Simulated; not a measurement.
An input:

```yaml
crystal:
  lattice:
    - [-2.3533498774, 2.3533498774, 1.2849290331]
    - [2.3533498774, -2.3533498774, 1.2849290331]
    - [2.3533498774, 2.3533498774, -1.2849290331]
  atoms:
    - { symbol: Ru, position: [0.0, 0.0, 0.0] }
    - { symbol: Ru, position: [0.75, 0.25, 0.5] }
hamiltonian:
  xc: lda
  pseudopotentials:
    kind: paw
    paw:
      Ru: "pseudopotentials/Ru.paw"
basis:
  ecutwfc: 420
  fft_grid_basis: typed
kpoints:
  mp_grid: { grid: [14, 14, 10], shift: [0, 0, 0] }
magnetization:
  spin_polarized: false
scf:
  occupations: { method: fermi_dirac, width: 0.1 }
relax:
  max_steps: 60
  f_tol: 0.01
  cell: {}
```

and its output:

```
Warning: the record states the generating functional pbe (its physics header spells it `PBE`), which answers neither for hamiltonian.xc's functional nor for the lda family's — results may be inconsistent (PPs are generated against a specific XC)
Warning: crystal.symmetry: narrowed to the stabiliser of the k-point mesh — unitary ops 16 → 4; excluded 12 operations that carry a point of the 14×14×10 mesh (shift [0, 0, 0]) off the mesh (the run samples exactly the mesh kpoints.mp_grid names, as under crystal.symmetry.detect: false, and its converged state has the mesh's symmetry, not the crystal's; ε∞, the Born charges and the force constants of a linear response (`dielectric:` by the response, `phonons.method: dfpt`) are averaged over those of the crystal's operations that the state keeps within a tolerance, where `mesh_tensors`, `unaveraged_element` or `gamma_mean_max_change_ev_ang2` stands beside them; a row that `dielectric.field_direction` solves alone is averaged likewise, with nothing beside; a Γ-centred mesh of equal divisions is mapped onto itself by every operation and keeps the whole group, as does a half-shifted one under kpoints.further_shifts: images)
Engine: dft, x86_64-unknown-linux-gnu
Pseudopotentials: kind: paw
Pseudopotential: Ru, paw, valence charge 16, recommended cutoff 420 eV (normal) 
Functional definition: SPW92
  exchange = slater_x
  correlation = pw_c
Crystal: 2 atoms, lattice volume = 28.465 Å³
Basis set: ecut = 420 eV, 541 PW (Γ)
Bands: 20, of which v1, the nominal top of the filled ones, is band 16 counted from 1 (15 counted from 0)
Symmetry: 4 space group operations
k-points: 534 of 1960
Non-local potential: Ru, projectors of the file, l = 0: 3, l = 1: 2, l = 2: 2, l = 3: 1
PAW form: soft (Blöchl's): semilocal exchange-correlation on the pseudo side does not see the compensation charge
PAW frozen core: Ru, regenerated for the run's functional, and the local potential with it (the file was generated under x = pbe(κ = 0.804, μ = 0.2195149727645171), c = pbe(β = 0.06672455060314922))
PAW one-centre angular grid: Ru, 590 points (default); XC on 64 Gauss nodes
Initial density: superposition of atomic densities (neutral atoms: chi_scale 0, normalization atom), corrected by the library's trained network
Initial wavefunctions: pseudopotential atomic-orbital guess
Functional: x = slater, c = lda
SCF iter   1: F=—  HF=-11514.588807 eV  |F-HF|=—  |Δ(HF+E_count)|=         —  Δρ=1.35e-2  dr2=3.64e-2  ethr=1.77e-3  ⟨swp⟩=5.1  Hψ=98103  notcnv=0  defer=54
automatic band count: the SCF goes on with 24 bands, as 20 were too few: the levels above may hold too much charge
SCF iter   2: F=—  HF=-11514.580790 eV  |F-HF|=—  |Δ(HF+E_count)|=   8.02e-3  Δρ=7.22e-3  dr2=1.05e-2  ethr=1.14e-4  ⟨swp⟩=1.2  Hψ=17317  notcnv=0  defer=95
SCF iter   3: F=—  HF=-11514.577455 eV  |F-HF|=—  |Δ(HF+E_count)|=   3.34e-3  Δρ=5.37e-4  dr2=3.83e-5  ethr=3.29e-5  ⟨swp⟩=2.0  Hψ=16687  notcnv=0  defer=95
SCF iter   4: F=—  HF=-11514.577449 eV  |F-HF|=—  |Δ(HF+E_count)|=   5.97e-6  Δρ=1.46e-4  dr2=4.09e-6  ethr=1.20e-7  ⟨swp⟩=2.0  Hψ=20976  notcnv=0  defer=95
SCF iter   5: F=—  HF=-11514.577448 eV  |F-HF|=—  |Δ(HF+E_count)|=   9.82e-7  Δρ=3.15e-5  dr2=1.57e-7  ethr=1.28e-8  ⟨swp⟩=2.6  Hψ=19881  notcnv=0  defer=95
SCF iter   6: F=-11514.577448 eV  HF=-11514.577448 eV  |F-HF|=2.85e-9  |Δ(HF+E_count)|=   6.03e-8  Δρ=7.11e-6  dr2=4.28e-9  ethr=3.13e-10  ⟨swp⟩=4.0  Hψ=37349  notcnv=0
SCF 1 converged in 6 iterations: F = -11514.577448 eV  dr2 = 4.28e-9
relax step   1: F+E_penalty+E_count = -11514.57744771 eV  Δ(F+E_penalty+E_count) = +0.000e0 eV  max|allowed force component| = 3.682e-3 eV/Å  Δτ_max = 0.0000 Å  P = +6.687 GPa  Ω = 28.465 Å³  (6 SCF iters, dr2 threshold 1.00e-7 eV, accepted)
...
iter 5 did not close the SCF: its close was put off for the readings that it lacked (scf_convergence_deferred on its scf_iter line)
SCF iter   5: F=-11515.895176 eV  HF=-11515.895176 eV  |F-HF|=1.82e-12  |Δ(HF+E_count)|=  1.82e-12  Δρ=2.17e-8  dr2=4.52e-14  ethr=1.00e-12  ⟨swp⟩=1.0  Hψ=12816  notcnv=0
iter 6 did not close the SCF: its close was put off for the readings that it lacked (scf_convergence_deferred on its scf_iter line)
SCF iter   6: F=-11515.895176 eV  HF=-11515.895176 eV  |F-HF|=0.00e0  |Δ(HF+E_count)|=  1.82e-12  Δρ=3.56e-9  dr2=5.44e-16  ethr=1.00e-12  ⟨swp⟩=1.0  Hψ=12816  notcnv=0
iter 7 did not close the SCF: its close was put off for the readings that it lacked (scf_convergence_deferred on its scf_iter line)
SCF iter   7: F=-11515.895176 eV  HF=-11515.895176 eV  |F-HF|=0.00e0  |Δ(HF+E_count)|=    0.00e0  Δρ=1.06e-9  dr2=1.19e-16  ethr=1.00e-12  ⟨swp⟩=1.0  Hψ=12816  notcnv=0
SCF iter   8: F=-11515.895176 eV  HF=-11515.895176 eV  |F-HF|=5.46e-12  |Δ(HF+E_count)|=  1.82e-12  Δρ=1.85e-10  dr2=9.20e-18  ethr=1.00e-12  ⟨swp⟩=2.0  Hψ=31018  notcnv=0
SCF 19 converged in 8 iterations: F = -11515.895176 eV  dr2 = 9.20e-18
relax step  19: F+E_penalty+E_count = -11515.89517554 eV  Δ(F+E_penalty+E_count) = -7.054e-5 eV  max|allowed force component| = 2.157e-5 eV/Å  Δτ_max = 0.0000 Å  P = +0.006 GPa  Ω = 28.016 Å³  stress off target by 9.80e-3 GPa  SCF on the basis re-selected at this cell (its energy is not comparable with the rows above)  (8 SCF iters)
basis re-selected at this cell: Δ(F+E_penalty+E_count) = -7.054e-5 eV, ΔP = +0.006 GPa vs the last step (what re-selecting the basis moved, of the pressure what is left beyond the Pulay correction that the steps carried, after the strain that the cell walked since its last selection, with what the two solves' SCF thresholds leave and, on support functions, any second-order correction that the steps lacked; it is no measure of the basis error at this ecutwfc). The dense FFT grid was sized anew with the basis: this SCF ran on 30×30×27 points, the steps before it on 30×30×25, so part of this shift can come from that change (see relax.cell in the input reference). This SCF's stress stands 9.80e-3 GPa from its target on what of the cell is left free (relax.cell.stress_tol is 5.00e-2 GPa) and its largest allowed force component is 2.16e-5 eV/Å (relax.f_tol is 1.00e-2 eV/Å): within both
SCF converged after 8 iterations
Free energy (F): -11515.895176 eV
Harris-Foulkes:  -11515.895176 eV  (|F-HF|=5.46e-12)
Internal energy: -11515.844082 eV  (E = F + TS)
E sigma→0 (E₀):  -11515.869629 eV
Entropy (-TS):   -0.051094 eV (-25.547 meV/atom)
Fermi energy:    22.344501 eV
--- Per-component energies (eV) ---
  E_band       = -142.334308
  E_kinetic    = 1031.675368
  E_local      = -2737.006578  (includes V_loc(G=0)·N_el)
  E_nonlocal   = 697.924006
  E_hartree    = 896.906760
  E_xc         = -379.543829
  E_vxc        = -478.424098  (∫ρ·V_xc dr)
  E_paw        = -6683.199819  (= ΣΔE_a)
  E_vpaw       = -450.316067  (= ΣTr[D̂ρ^β])
  E_aug_tail   = -0.000459  (compensation charges beyond the density's cutoff)
  E_ewald      = -4343.742900
  E_core_change = 1.143370  (= ΣΔE_core)
  E_smearing   = -0.051094  (= −TS)
  E_closure    = -0.000000  (closes the sum)
  Σ components = -11515.895176   (vs F -11515.895176, Δ=0.00e0)
--- Forces (eV/Å), atoms counted from 1 ---
  atom   1  Ru    -0.00002157     0.00002157     0.00000000
  atom   2  Ru     0.00002157    -0.00002157     0.00000000
  max |Σ_I F_I| component: 0.00e0 eV/Å
--- Stress (GPa, compression-positive) ---
        0.006502      -0.002700      -0.004273
       -0.002700       0.006502      -0.004273
       -0.004273      -0.004273       0.003713
  P = ⅓ Tr σ = 0.0056 GPa (0.056 kbar)
--- Relaxed structure (17 steps of the walk, 17 accepted, 2 SCFs on fresh bases) ---
  F+E_penalty+E_count = -11515.89517554 eV   max|allowed force component| = 2.157e-5 eV/Å   (the final SCF, on the basis selected at the relaxed cell)
  cell:  # Å, volume = 28.0157 Å³
    - [-2.9873304472358995, 2.5836584695729736, 1.3065050201696728]
    - [2.5836584695729736, -2.9873304472358995, 1.3065050201696728]
    - [2.240596639075258, 2.240596639075258, -2.0458309865625033]
  atoms:
    - { symbol: Ru, position: [-0.01869731497512743, 0.01869731497512743, 0.0] }
    - { symbol: Ru, position: [0.7686973149751273, 0.23130268502487256, 0.49999999999999983] }
```

Timing: the run behind this (2 atoms in its input) needed 71 s on 2 threads of Intel Xeon 6975P-C (Granite Rapids). The host was shared, and the program was a development build.
